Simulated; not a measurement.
# Ba started on an F site and F started on a Ba site in perovskite LiBaF3, 40 atoms, charge 0, part 3 of 3

PAW. Earlier steps stand in the parts before.

## (4) Single point with r²SCAN

Input file in.yaml:

```yaml
crystal:
  lattice:
    - [7.917162, 0.000000, 0.000000]
    - [0.000000, 7.917162, 0.000000]
    - [0.000000, 0.000000, 7.917162]
  atoms:
    - { symbol: Ba, position: [0.001677, 0.002086, 0.999299] }
    - { symbol: Ba, position: [0.009521, 0.508268, 0.002223] }
    - { symbol: Ba, position: [0.983326, 0.557811, 0.502213] }
    - { symbol: Ba, position: [0.507867, 0.009949, 0.002234] }
    - { symbol: Ba, position: [0.557343, 0.983752, 0.502197] }
    - { symbol: Ba, position: [0.520005, 0.520470, 0.994513] }
    - { symbol: Ba, position: [0.484035, 0.484469, 0.500054] }
    - { symbol: Ba, position: [0.066091, 0.066665, 0.493456] }
    - { symbol: F, position: [0.871287, 0.871585, 0.545064] }
    - { symbol: F, position: [0.278865, 0.279285, 0.999142] }
    - { symbol: F, position: [0.263201, 0.747931, 0.000051] }
    - { symbol: F, position: [0.261275, 0.776794, 0.499327] }
    - { symbol: F, position: [0.747477, 0.263597, 0.000039] }
    - { symbol: F, position: [0.776315, 0.261708, 0.499326] }
    - { symbol: F, position: [0.758938, 0.759379, 0.999144] }
    - { symbol: F, position: [0.686221, 0.686608, 0.466631] }
    - { symbol: F, position: [0.018499, 0.260258, 0.237573] }
    - { symbol: F, position: [0.019527, 0.262482, 0.755584] }
    - { symbol: F, position: [0.010133, 0.758699, 0.237914] }
    - { symbol: F, position: [0.019660, 0.745661, 0.782942] }
    - { symbol: F, position: [0.497745, 0.248654, 0.275139] }
    - { symbol: F, position: [0.499117, 0.252944, 0.726370] }
    - { symbol: F, position: [0.500838, 0.763884, 0.226727] }
    - { symbol: F, position: [0.509225, 0.760460, 0.755883] }
    - { symbol: F, position: [0.259841, 0.018948, 0.237660] }
    - { symbol: F, position: [0.262008, 0.019963, 0.755557] }
    - { symbol: F, position: [0.248168, 0.498162, 0.275182] }
    - { symbol: F, position: [0.252513, 0.499563, 0.726369] }
    - { symbol: F, position: [0.758300, 0.010556, 0.237966] }
    - { symbol: F, position: [0.745258, 0.020070, 0.782871] }
    - { symbol: F, position: [0.763467, 0.501258, 0.226679] }
    - { symbol: F, position: [0.759992, 0.509641, 0.755915] }
    - { symbol: Li, position: [0.263673, 0.264111, 0.219916] }
    - { symbol: Li, position: [0.263241, 0.263686, 0.777840] }
    - { symbol: Li, position: [0.259702, 0.762904, 0.248680] }
    - { symbol: Li, position: [0.261226, 0.762620, 0.750392] }
    - { symbol: Li, position: [0.762441, 0.260109, 0.248651] }
    - { symbol: Li, position: [0.762238, 0.261644, 0.750415] }
    - { symbol: Li, position: [0.754263, 0.754717, 0.240976] }
    - { symbol: Li, position: [0.769093, 0.769492, 0.755665] }
  symmetry: { detect: false }
kpoints:
  mp_grid: { grid: [1, 1, 1], shift: [0.25, 0.25, 0.25] }
hamiltonian:
  xc: r2scan
scf:
  occupations: { method: fermi_dirac, width: 0.01 }
output:
  forces: true
  eigenvalues: true
  populations: true
  eigenstates: { kpoints: [[0.25, 0.25, 0.25]], e_range: [-6.0, 6.0], localisation: true }
```

Run with:

```console
> dft run in.yaml --threads 8 --pin off --max-ram 13300MiB --runs-dir r --events-out ev --progress --plain
```

The log of the run:

```text
Pseudopotentials: kind: paw
Functional definition: r2SCAN
  parameter k0 = 0.174
  parameter k1 = 0.065
  parameter a1 = 4.9479
  exchange = r2scan_x(k0 = k0, k1 = k1, a1 = a1)
  correlation = r2scan_c
Crystal: 40 atoms, lattice volume = 496.259 Å³
Basis set: ecut = 500 eV, 12557 PW (Γ), exchange–correlation on 240×240×240 points (64 copies of the dense FFT grid, shifted against one another)
Bands: 176, of which v1, the nominal top of the filled ones, is band 136 counted from 1 (135 counted from 0)
Symmetry: 1 space group operations
k-points: 1
Non-local potential: Ba, projectors of the file, l = 0: 3, l = 1: 2, l = 2: 2, l = 3: 2
Non-local potential: F, projectors of the file, l = 0: 2, l = 1: 2, l = 2: 1
Non-local potential: Li, projectors of the file, l = 0: 3, l = 1: 2, l = 2: 1
PAW form: soft (Blöchl's): semilocal exchange-correlation on the pseudo side does not see the compensation charge
PAW frozen core: Ba, regenerated for the run's functional (the file was generated under x = pbe(κ = 0.804, μ = 0.2195149727645171), c = pbe(β = 0.06672455060314922))
PAW frozen core: F, regenerated for the run's functional (the file was generated under x = pbe(κ = 0.804, μ = 0.2195149727645171), c = pbe(β = 0.06672455060314922))
PAW one-centre angular grid: Ba, 302 points (default); XC on 160 Gauss nodes
PAW one-centre angular grid: F, 302 points (default); XC on 160 Gauss nodes
PAW one-centre angular grid: Li, 302 points (default); XC on 327 of its mesh's 2665 points in the sphere
Initial density: superposition of atomic densities (neutral atoms: chi_scale 0, normalization atom), corrected by the library's trained network
Initial wavefunctions: pseudopotential atomic-orbital guess
Functional: x = r2scan, c = r2scan; τ floored in thin density (d = 2e-4 eV/Å³)
SCF iter   1: F=—  HF=-68867.889568 eV  |F-HF|=—  |Δ(HF+E_count)|=         —  Δρ=9.86e-3  dr2=5.49e-1  dr2_τ=8.74e-1  ethr=1.77e-3  ⟨swp⟩=6.0  Hψ=758  notcnv=0  defer=31
preconditioner: auto → Resta (q_TF=auto, 2.468 Å⁻¹)  ε∞=3.1  [insulator: Δε(μ)=6.838 eV  Ē_g=18.338 eV  σ=0.010 eV  W_gap=1.00  n_scr=122 (ndim 8)  ℏωp=26.7 eV  f_vac=0.011  D(μ)=0.00/eV (n_scr^D=0)  ε∞_Penn≈3.1]
SCF iter   2: F=—  HF=-68868.859072 eV  |F-HF|=—  |Δ(HF+E_count)|=   9.70e-1  Δρ=4.27e-3  dr2=6.30e-2  dr2_τ=1.04e-2  ethr=2.02e-4  ⟨swp⟩=3.0  Hψ=331  notcnv=0  defer=36
SCF iter   3: F=—  HF=-68868.843379 eV  |F-HF|=—  |Δ(HF+E_count)|=   1.57e-2  Δρ=1.56e-3  dr2=1.12e-2  dr2_τ=1.27e-3  ethr=2.32e-5  ⟨swp⟩=3.0  Hψ=276  notcnv=0  defer=36
SCF iter   4: F=—  HF=-68868.839964 eV  |F-HF|=—  |Δ(HF+E_count)|=   3.41e-3  Δρ=3.59e-4  dr2=3.94e-4  dr2_τ=5.42e-5  ethr=4.11e-6  ⟨swp⟩=3.0  Hψ=276  notcnv=0  defer=36
SCF iter   5: F=—  HF=-68868.840066 eV  |F-HF|=—  |Δ(HF+E_count)|=   1.02e-4  Δρ=1.83e-4  dr2=9.74e-5  dr2_τ=1.04e-5  ethr=1.45e-7  ⟨swp⟩=2.0  Hψ=270  notcnv=0  defer=36
SCF iter   6: F=—  HF=-68868.839716 eV  |F-HF|=—  |Δ(HF+E_count)|=   3.50e-4  Δρ=3.76e-5  dr2=5.27e-6  dr2_τ=5.84e-7  ethr=3.58e-8  ⟨swp⟩=2.0  Hψ=260  notcnv=0  defer=36
SCF iter   7: F=—  HF=-68868.839718 eV  |F-HF|=—  |Δ(HF+E_count)|=   1.34e-6  Δρ=9.18e-6  dr2=3.95e-7  dr2_τ=3.23e-8  ethr=1.94e-9  ⟨swp⟩=2.0  Hψ=268  notcnv=0  defer=36
SCF iter   8: F=-68868.839718 eV  HF=-68868.839718 eV  |F-HF|=2.41e-8  |Δ(HF+E_count)|=   7.39e-8  Δρ=3.83e-6  dr2=4.62e-8  dr2_τ=3.98e-9  ethr=3.68e-11  ⟨swp⟩=13.0  Hψ=1129  notcnv=0
SCF 1 converged in 8 iterations: F = -68868.839718 eV  dr2 = 4.62e-8
NSCF: frozen V_eff on 1 k-points
SCF converged after 8 iterations
Free energy (F): -68868.839718 eV
Harris-Foulkes:  -68868.839718 eV  (|F-HF|=2.41e-8)
Internal energy: -68868.839718 eV  (E = F + TS)
E sigma→0 (E₀):  -68868.839718 eV
Fermi energy:    8.631258 eV
--- Per-component energies (eV) ---
  E_band       = -1342.978911
  E_kinetic    = 6587.497816
  E_local      = -15643.713581  (includes V_loc(G=0)·N_el)
  E_nonlocal   = 1929.936898
  E_hartree    = 5868.097148
  E_xc         = -3283.783528
  E_vxc        = -4144.993429  (∫ρ·V_xc dr)
  E_paw        = -47062.942674  (= ΣΔE_a)
  E_vpaw       = -2078.739944  (= ΣTr[D̂ρ^β])
  E_aug_tail   = 0.024442  (compensation charges beyond the density's cutoff)
  E_vtau       = 270.811509  (kinetic-family band-sum trace: ∫τ·v_τ [+ j·A + Jᵃ·Aᵃ] dr)
  E_ewald      = -17263.766168
  E_core_change = -0.190069  (= ΣΔE_core)
  E_smearing   = -0.000000  (= −TS)
  E_closure    = 0.000000  (closes the sum)
  Σ components = -68868.839718   (vs F -68868.839718, Δ=0.00e0)
--- Forces (eV/Å), atoms counted from 1 ---
  atom   1  Ba     0.07290424     0.07223646    -0.01134708
  atom   2  Ba     0.04415233    -0.04574397    -0.00766657
  atom   3  Ba     0.06209754    -0.15363920    -0.00506521
  atom   4  Ba    -0.04714493     0.04490884    -0.00979196
  atom   5  Ba    -0.15354363     0.06088177    -0.00340297
  atom   6  Ba    -0.08965828    -0.09165309     0.01603670
  atom   7  Ba     0.02532861     0.02513302    -0.00947425
  atom   8  Ba     0.06717632     0.06321016    -0.01194416
  atom   9  F     -0.06843486    -0.06671643     0.05888396
  atom  10  F     -0.05276979    -0.05283703     0.00068531
  atom  11  F     -0.01174734     0.03788033     0.00213491
  atom  12  F      0.01409508    -0.02613709    -0.00084310
  atom  13  F      0.03776242    -0.01251829     0.00196322
  atom  14  F     -0.02530367     0.01432800    -0.00098371
  atom  15  F      0.00818745     0.00918671     0.00213073
  atom  16  F      0.04962746     0.05162551    -0.06626707
  atom  17  F     -0.00996426     0.04708567    -0.00983590
  atom  18  F     -0.01531325     0.03792125     0.01865935
  atom  19  F      0.00812548     0.05678872     0.04008419
  atom  20  F      0.02783523     0.06876790    -0.07188613
  atom  21  F     -0.00924196    -0.01551824    -0.09456162
  atom  22  F     -0.01753560    -0.02315152     0.09252208
  atom  23  F     -0.02706222    -0.03063242     0.07532618
  atom  24  F     -0.00869614    -0.02348534    -0.03238114
  atom  25  F      0.04759054    -0.00945472    -0.01047871
  atom  26  F      0.03816975    -0.01453462     0.01891433
  atom  27  F     -0.01430839    -0.00951863    -0.09465478
  atom  28  F     -0.02265619    -0.01748676     0.09277612
  atom  29  F      0.05610887     0.00799505     0.03978332
  atom  30  F      0.06911684     0.02838401    -0.07138706
  atom  31  F     -0.03144182    -0.02685749     0.07610598
  atom  32  F     -0.02262409    -0.00832022    -0.03308563
  atom  33  Li    -0.00135106    -0.00166060    -0.02320460
  atom  34  Li     0.00104219    -0.00002317     0.02477586
  atom  35  Li    -0.00006161     0.00263998    -0.00345428
  atom  36  Li    -0.00559939     0.00082668     0.00377722
  atom  37  Li     0.00274136     0.00184503    -0.00387855
  atom  38  Li    -0.00132589    -0.00486412     0.00386353
  atom  39  Li    -0.00657816    -0.00851829    -0.01245304
  atom  40  Li     0.01065732     0.01123682     0.02048348
  max |Σ_I F_I| component: 8.59e-4 eV/Å
--- Band table (eV) ---
  k-point 0: bands = ["-37.6139", "-37.5563", "-37.4109", "-37.2211", "-37.2099", "-37.2095", "-37.2002", "-37.1998", "-19.2330", "-19.0709", "-19.0284", "-19.0067", "-18.9628", "-18.8047", "-18.7670", "-18.7295", "-16.7550", "-16.4810", "-16.4495", "-16.3721", "-16.3356", "-16.3109", "-16.3027", "-16.2290", "-16.1628", "-16.1580", "-16.1009", "-16.0650", "-16.0039", "-15.9975", "-15.9823", "-15.9612", "-15.9147", "-15.8952", "-15.8743", "-15.8203", "-15.7950", "-15.7669", "-15.7032", "-15.5116", "-4.2760", "-4.2577", "-4.1503", "-4.0609", "-4.0306", "-3.9911", "-3.9753", "-3.9237", "-3.9037", "-3.8936", "-3.7816", "-3.7751", "-3.7390", "-3.7159", "-3.6566", "-3.6243", "-3.6010", "-3.5963", "-3.5153", "-3.4758", "-3.4630", "-3.4388", "-3.3873", "-3.3377", "1.9284", "2.1317", "2.1572", "2.1757", "2.2328", "2.3161", "2.3579", "2.3677", "2.5323", "2.5352", "2.5852", "2.6456", "2.6594", "2.7217", "2.7771", "2.8264", "2.8945", "2.9951", "3.0133", "3.0528", "3.0747", "3.1528", "3.1695", "3.1845", "3.1854", "3.2818", "3.2894", "3.3512", "3.3589", "3.3870", "3.3981", "3.4729", "3.4812", "3.5810", "3.6063", "3.6327", "3.6594", "3.6779", "3.7089", "3.7291", "3.7615", "3.7793", "3.8090", "3.8123", "3.8843", "3.8881", "3.9045", "3.9567", "3.9952", "4.0092", "4.0528", "4.0584", "4.1097", "4.1316", "4.1503", "4.1768", "4.2048", "4.2249", "4.2372", "4.2558", "4.2697", "4.3543", "4.3703", "4.3743", "4.4793", "4.5141", "4.5432", "4.6460", "4.6531", "4.8893", "5.0247", "5.4451", "11.8174", "12.9603", "13.1048", "13.5036", "13.7714", "14.0217", "14.0259", "14.2082", "14.2959", "14.4239", "14.5148", "14.5535", "14.6239", "14.6639", "14.7839", "14.8668", "15.0328", "15.0540", "15.1986", "15.3017", "15.4481", "15.5254", "15.6433", "15.7330", "15.8241", "15.8927", "15.9405", "16.0084", "16.0104", "16.1344", "16.1459", "16.2238", "16.2391", "16.3146", "16.3457", "16.3873", "16.5675", "16.6754", "16.7359", "16.7670"]
--- Löwdin populations: 40 sites ---
  site symbol       q [e]
     0     Ba      8.1310
     1     Ba      8.1335
     2     Ba      8.1351
     3     Ba      8.1335
     4     Ba      8.1352
     5     Ba      8.1289
     6     Ba      8.1195
     7     Ba      8.1018
     8      F      7.7556
     9      F      7.7818
    10      F      7.7739
    11      F      7.7715
    12      F      7.7739
    13      F      7.7715
    14      F      7.7737
    15      F      7.7632
    16      F      7.7733
    17      F      7.7719
    18      F      7.7704
    19      F      7.7723
    20      F      7.7709
    21      F      7.7711
    22      F      7.7729
    23      F      7.7706
    24      F      7.7733
    25      F      7.7719
    26      F      7.7709
    27      F      7.7711
    28      F      7.7704
    29      F      7.7723
    30      F      7.7729
    31      F      7.7706
    32     Li      2.2839
    33     Li      2.2827
    34     Li      2.2853
    35     Li      2.2855
    36     Li      2.2854
    37     Li      2.2855
    38     Li      2.2887
    39     Li      2.2894
  spilling = 0.008027 (of n_electrons = 272.000000)
```

Run time: 12 s. Hardware: 8 threads of Intel Xeon Platinum 8259CL at 2.50GHz, shared host; peak memory 1.7 GiB.

Spacing of the frontier levels at the single k point (¼, ¼, ¼): 6.37 eV (5.445 to 11.817 eV).

The states next to the gap (eigenstates.tsv), from the top filled level:

```
level (eV)  spin  filling  atoms sharing it  main element  its share  largest atom
     -0.56  both     2.00               8.8             F       0.97    F20 (0.15)
     -0.42  both     2.00               7.4             F       0.97     F9 (0.26)
      0.00  both     2.00               3.1             F       0.92     F9 (0.41)
      6.37  both     0.00              11.4            Ba       0.39    Ba8 (0.18)
```

On these atoms r²SCAN leaves forces up to 0.17 eV/Å (on Ba3), as they were relaxed at another level of theory (and may have been on other k points).

## (5) Outcome

The summary covers parts 1 to 3.

```
             level                  time  top filled to lowest empty (eV)
PBEsol, relaxation  49 s (8 CPU threads)                             5.79
             HSE06  58 s (8 CPU threads)                             7.73
            r²SCAN  12 s (8 CPU threads)                             6.37
```

```
     quantity                               value
   relaxation  14 recorded steps, 13.58 eV gained
largest shift                        2.18 Å (Ba8)
```

**Reading.** The relaxation lowers the energy by 13.58 eV; the largest shift is 2.18 Å (Ba8). At the same k points, PBEsol gives a spacing 1.93 eV smaller and r²SCAN gives a spacing 1.35 eV smaller than the 7.73 eV of HSE06. In a defect cell this spacing can involve defect levels, so it need not be the gap. The HSE06 single point took about 4.8 times as long as the r²SCAN one on the same kind of device.
